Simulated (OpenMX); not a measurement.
# SiO (Pm-3m) in OpenMX: a series of runs

The runs below take SiO through single point, with PBE.

Program: OpenMX 3.8.5. These are calculated values, not measurements. Logs are shortened: lines on timing, memory, paths and dates and some standing lists are left out, and cuts for length are marked.

### 1 The crystal as given

It takes space group Pm-3m (No. 221, cubic). Conventional cell: a = 2.844 Å, b = 2.844 Å, c = 2.844 Å, α = 90.00°, β = 90.00°, γ = 90.00°. Si (site symmetry m-3m) is surrounded by 8 O at 2.46 Å. O (site symmetry m-3m) is surrounded by 8 Si at 2.46 Å.

The cell was built by a generator and needn't be a form met in nature.

### 2 Single point, PBE

File SiO.dat:

```
System.CurrrentDirectory             ./
System.Name                          SiO
DATA.PATH                            ./DFT_DATA13
level.of.stdout                      1
level.of.fileout                     0
Species.Number                       2
<Definition.of.Atomic.Species
  Si  Si7.0-s2p2d1           Si_PBE13
  O   O6.0-s2p2d1            O_PBE13
Definition.of.Atomic.Species>

Atoms.Number                         2
Atoms.SpeciesAndCoordinates.Unit     FRAC
<Atoms.SpeciesAndCoordinates
    1  Si    0.0000000000    0.0000000000    0.0000000000   2.000  2.000
    2  O     0.5000000000    0.5000000000    0.5000000000   3.000  3.000
Atoms.SpeciesAndCoordinates>

Atoms.UnitVectors.Unit               Ang
<Atoms.UnitVectors
     2.8439080517    0.0000000000    0.0000000000
     0.0000000000    2.8439080517    0.0000000000
     0.0000000000    0.0000000000    2.8439080517
Atoms.UnitVectors>

scf.XcType                           GGA-PBE
scf.SpinPolarization                 off
scf.ElectronicTemperature            580.226
scf.energycutoff                     400.0
scf.maxIter                          100
scf.EigenvalueSolver                 band
scf.Kgrid                            7 7 7
scf.Mixing.Type                      rmm-diisk
scf.Init.Mixing.Weight               0.05
scf.Min.Mixing.Weight                0.001
scf.Max.Mixing.Weight                0.3
scf.Mixing.History                   25
scf.Mixing.StartPulay                8
scf.criterion                        1.0e-8
scf.stress.tensor                    on
MD.Type                              nomd
```

Potentials or basis: OpenMX 2013 PBE set, Si7.0-s2p2d1, O6.0-s2p2d1, grid cutoff 400 Ry.

The run is started by

```
$ openmx SiO.dat -nt 1 > SiO.std
```

SiO.out:

```text
Required cutoff energy (Ryd) for 3D-grids = 400.0000
      Used cutoff energy (Ryd) for 3D-grids = 418.6076, 418.6076, 418.6076
  Num. of grids of a-, b-, and c-axes = 35, 35, 35

  Num.Grid1.    35
  Num.Grid2.    35
  Num.Grid3.    35

  Cell_Volume =    155.218384769028 (Bohr^3)
  GridVol     =      0.003620253872 (Bohr^3)
  Cell vectors (bohr) of the grid cell (gtv)
    gtv_a =  0.153548770126,  0.000000000000,  0.000000000000
    gtv_b =  0.000000000000,  0.153548770126,  0.000000000000
    gtv_c =  0.000000000000,  0.000000000000,  0.153548770126
    |gtv_a| =  0.153548770126
    |gtv_b| =  0.153548770126
    |gtv_c| =  0.153548770126

***********************************************************

***********************************************************
                  SCF history at MD= 1
***********************************************************

   SCF=   1  NormRD=  1.000000000000  Uele= -4.641205190590
   SCF=   2  NormRD=  2.964783169620  Uele= -4.480692772707
   SCF=   3  NormRD=  2.917757218716  Uele= -4.467909928768
   SCF=   4  NormRD=  1.409090144282  Uele= -4.082723253358
   SCF=   5  NormRD=  0.627465183834  Uele= -3.860231200206
   SCF=   6  NormRD=  0.508981632228  Uele= -3.823464867031
   SCF=   7  NormRD=  0.333105365720  Uele= -3.840579646188
   SCF=   8  NormRD=  0.222558055540  Uele= -3.849673247420
   SCF=   9  NormRD=  0.012344234608  Uele= -3.870119328130
   SCF=  10  NormRD=  0.013754653763  Uele= -3.867382021053
   SCF=  11  NormRD=  0.000248902474  Uele= -3.870005917160
   SCF=  12  NormRD=  0.000108469260  Uele= -3.870063870894
   SCF=  13  NormRD=  0.000020887186  Uele= -3.870048415546
   SCF=  14  NormRD=  0.000002620832  Uele= -3.870044241222
   SCF=  15  NormRD=  0.000000396868  Uele= -3.870044635817
   SCF=  16  NormRD=  0.000000093957  Uele= -3.870044689607
   SCF=  17  NormRD=  0.000000035487  Uele= -3.870044699986
   SCF=  18  NormRD=  0.000000004647  Uele= -3.870044705460

***********************************************************
        Total energy (Hartree) at MD = 1
***********************************************************

  Uele.         -3.870044705460

  Ukin.         12.850900204818
  UH0.        -309.273565025880
  UH1.           0.058367902350
  Una.         -15.264081917904
  Unl.           3.970237390745
  Uxc0.         -2.608960095459
  Uxc1.         -2.608960095459
  Ucore.       292.561370431224
  Uhub.          0.000000000000
  Ucs.           0.000000000000
  Uzs.           0.000000000000
  Uzo.           0.000000000000
  Uef.           0.000000000000
  UvdW           0.000000000000
  Utot.        -20.314691205565

  Note:
[... 19 lines left out ...]
  (see also PRB 72, 045121(2005) for the energy contributions)

  Chemical potential (Hartree)      -0.125578060840

***********************************************************
           Eigenvalues (Hartree) of SCF KS-eq.
***********************************************************

   Chemical Potential (Hatree) =  -0.12557806084045
   Number of States            =   9.99999999999991
   Eigenvalues
              Up-spin           Down-spin

   kloop=0
   k1=  -0.42857 k2=  -0.42857 k3=  -0.42857

    1   -0.75538873870941  -0.75538873870941
    2   -0.32179933715300  -0.32179933715300
    3   -0.29921412497111  -0.29921412497111
    4   -0.29921325378922  -0.29921325378922
    5   -0.20200890669455  -0.20200890669455
    6   -0.13485545879824  -0.13485545879824
    7   -0.13485465034492  -0.13485465034492
    8   -0.06237847587467  -0.06237847587467
    9    0.33183334358043   0.33183334358043
   10    0.35074621242154   0.35074621242154
   11    0.35074626864632   0.35074626864632
   12    0.74895110387675   0.74895110387675
   13    0.74895243992954   0.74895243992954
   [... 13 higher levels ...]

   kloop=1
   k1=  -0.42857 k2=  -0.42857 k3=  -0.28571

    1   -0.76275570487970  -0.76275570487970
    2   -0.36104467668296  -0.36104467668296
    3   -0.33300803943588  -0.33300803943588
    4   -0.26488260638974  -0.26488260638974
    5   -0.23220262803656  -0.23220262803656
    6   -0.08554503176469  -0.08554503176469
    7   -0.07121903503419  -0.07121903503419
    8    0.02039539095807   0.02039539095807
    9    0.29427607486614   0.29427607486614
   10    0.35455550735973   0.35455550735973
   11    0.35853317122897   0.35853317122897
   12    0.63124847727596   0.63124847727596
   13    0.73904466558915   0.73904466558915
   [... 13 higher levels ...]

   [... 169 further k-points ...]

   kloop=171
   k1=   0.00000 k2=  -0.00000 k3=   0.00000

    1   -0.83907067060812  -0.83907067060812
    2   -0.38188750241532  -0.38188750241532
    3   -0.23331792652211  -0.23331792652211
    4   -0.23331790288684  -0.23331790288684
    5   -0.23331785551196  -0.23331785551196
    6    0.10895490395333   0.10895490395333
    7    0.10895491499176   0.10895491499176
    8    0.16374198663176   0.16374198663176
    9    0.16374199496971   0.16374199496971
   10    0.16374200886253   0.16374200886253
   11    0.56631659661628   0.56631659661628
   12    0.56631660149951   0.56631660149951
   13    0.56631660725074   0.56631660725074
   [... 13 higher levels ...]

***********************************************************
                   Mulliken populations
***********************************************************

  Total spin moment (muB)   0.000000000

                    Up spin      Down spin     Sum           Diff
      1   Si      1.779741574  1.779741574   3.559483147   0.000000000
      2    O      3.220258426  3.220258426   6.440516853   0.000000000

 Sum of MulP: up   =     5.00000 down          =     5.00000
              total=    10.00000 ideal(neutral)=    10.00000

  Decomposed Mulliken populations

    1   Si          Up spin      Down spin     Sum           Diff
            multiple
  s           0    0.915424155  0.915424155   1.830848309   0.000000000
   sum over m      0.915424155  0.915424155   1.830848309   0.000000000
  s           1   -0.031531408 -0.031531408  -0.063062817   0.000000000
   sum over m     -0.031531408 -0.031531408  -0.063062817   0.000000000
   sum over m+mul  0.883892746  0.883892746   1.767785493   0.000000000
  px          0    0.250603505  0.250603505   0.501207010   0.000000000
  py          0    0.250604701  0.250604701   0.501209402   0.000000000
  pz          0    0.250604415  0.250604415   0.501208829   0.000000000
   sum over m      0.751812620  0.751812620   1.503625240   0.000000000
  px          1   -0.010752094 -0.010752094  -0.021504188   0.000000000
  py          1   -0.010752098 -0.010752098  -0.021504195   0.000000000
  pz          1   -0.010752088 -0.010752088  -0.021504176   0.000000000
   sum over m     -0.032256280 -0.032256280  -0.064512560   0.000000000
   sum over m+mul  0.719556340  0.719556340   1.439112680   0.000000000
  d3z^2-r^2   0    0.026171181  0.026171181   0.052342362   0.000000000
  dx^2-y^2    0    0.026171210  0.026171210   0.052342420   0.000000000
  dxy         0    0.041316677  0.041316677   0.082633354   0.000000000
  dxz         0    0.041316654  0.041316654   0.082633307   0.000000000
  dyz         0    0.041316765  0.041316765   0.082633531   0.000000000
   sum over m      0.176292487  0.176292487   0.352584974   0.000000000
   sum over m+mul  0.176292487  0.176292487   0.352584974   0.000000000

    2    O          Up spin      Down spin     Sum           Diff
            multiple
  s           0    0.967189473  0.967189473   1.934378946   0.000000000
   sum over m      0.967189473  0.967189473   1.934378946   0.000000000
  s           1   -0.018343119 -0.018343119  -0.036686238   0.000000000
   sum over m     -0.018343119 -0.018343119  -0.036686238   0.000000000
   sum over m+mul  0.948846354  0.948846354   1.897692709   0.000000000
  px          0    0.746915353  0.746915353   1.493830706   0.000000000
  py          0    0.746914530  0.746914530   1.493829061   0.000000000
  pz          0    0.746914666  0.746914666   1.493829332   0.000000000
   sum over m      2.240744549  2.240744549   4.481489099   0.000000000
  px          1    0.011599350  0.011599350   0.023198700   0.000000000
  py          1    0.011599278  0.011599278   0.023198555   0.000000000
  pz          1    0.011599285  0.011599285   0.023198570   0.000000000
   sum over m      0.034797912  0.034797912   0.069595825   0.000000000
   sum over m+mul  2.275542462  2.275542462   4.551084924   0.000000000
  d3z^2-r^2   0   -0.000798801 -0.000798801  -0.001597603   0.000000000
  dx^2-y^2    0   -0.000798801 -0.000798801  -0.001597601   0.000000000
  dxy         0   -0.000844260 -0.000844260  -0.001688521   0.000000000
  dxz         0   -0.000844261 -0.000844261  -0.001688521   0.000000000
  dyz         0   -0.000844267 -0.000844267  -0.001688534   0.000000000
   sum over m     -0.004130390 -0.004130390  -0.008260780   0.000000000
   sum over m+mul -0.004130390 -0.004130390  -0.008260780   0.000000000

***********************************************************
       xyz-coordinates (Ang) and forces (Hartree/Bohr)
***********************************************************

<coordinates.forces
  2
    1    Si     0.00000   0.00000   0.00000   0.000000000022 -0.000000000000  0.000000000000
    2     O     1.42195   1.42195   1.42195  -0.000000000023  0.000000000000 -0.000000000000
coordinates.forces>

***********************************************************
       Fractional coordinates of the final structure
***********************************************************

     1     Si     0.00000000000000   0.00000000000000   0.00000000000000
     2      O     0.50000000000000   0.50000000000000   0.50000000000000
```

It took 62 s on 1 thread of Arm Neoverse V1, shared host; peak memory 0.56 GiB.

What came out:

| Property | Result |
| --- | --- |
| Free energy | -552.7998 eV |
| Pressure | -4.4 GPa |
| Band gap on the k mesh | none (metal or under the smearing width) |
| Mulliken charges | Si +0.44; O -0.44 e |

Levels at points of the mesh, in eV from the Fermi level:
| k point | band 2 | band 3 | band 4 | band 5 | band 6 | band 7 | band 8 | band 9 |
| --- | --- | --- | --- | --- | --- | --- | --- | --- |
| (0.00, 0.00, 0.00) | -6.97 | -2.93 | -2.93 | -2.93 | 6.38 | 6.38 | 7.87 | 7.87 |

Caveat: Mulliken charges move with the basis; the basis of atomic orbitals isn't converged, which shifts pressures, moduli and gaps.

### 3 Single point, PBE

This run uses another cell than the first one, of 11.94 Å³/atom, 1.038 times its volume.

Changes to SiO.dat since step 2:

```diff
@@ -20,5 +20,5 @@
 <Atoms.UnitVectors
-     2.8439080517    0.0000000000    0.0000000000
-     0.0000000000    2.8439080517    0.0000000000
-     0.0000000000    0.0000000000    2.8439080517
+     2.8799107098    0.0000000000    0.0000000000
+     0.0000000000    2.8799107098    0.0000000000
+     0.0000000000    0.0000000000    2.8799107098
 Atoms.UnitVectors>
```

Potentials or basis: OpenMX 2013 PBE set, Si7.0-s2p2d1, O6.0-s2p2d1, grid cutoff 400 Ry.

The run is started by

```
$ openmx SiO.dat -nt 1 > SiO.std
```

Wall time 57 s (1 thread of Arm Neoverse V1, shared host); peak memory 0.55 GiB.

It converged, with:

| Item | Value |
| --- | --- |
| Free energy | -552.7651 eV |
| Pressure | -7.9 GPa |
| Band gap on the k mesh | none (metal or under the smearing width) |
| Mulliken charges | Si +0.44; O -0.44 e |

Levels at points of the mesh, in eV from the Fermi level:
| k point | band 2 | band 3 | band 4 | band 5 | band 6 | band 7 | band 8 | band 9 |
| --- | --- | --- | --- | --- | --- | --- | --- | --- |
| (0.00, 0.00, 0.00) | -6.99 | -2.71 | -2.71 | -2.71 | 6.57 | 6.57 | 7.62 | 7.62 |

Caveat: Mulliken charges move with the basis; the basis of atomic orbitals isn't converged, which shifts pressures, moduli and gaps.
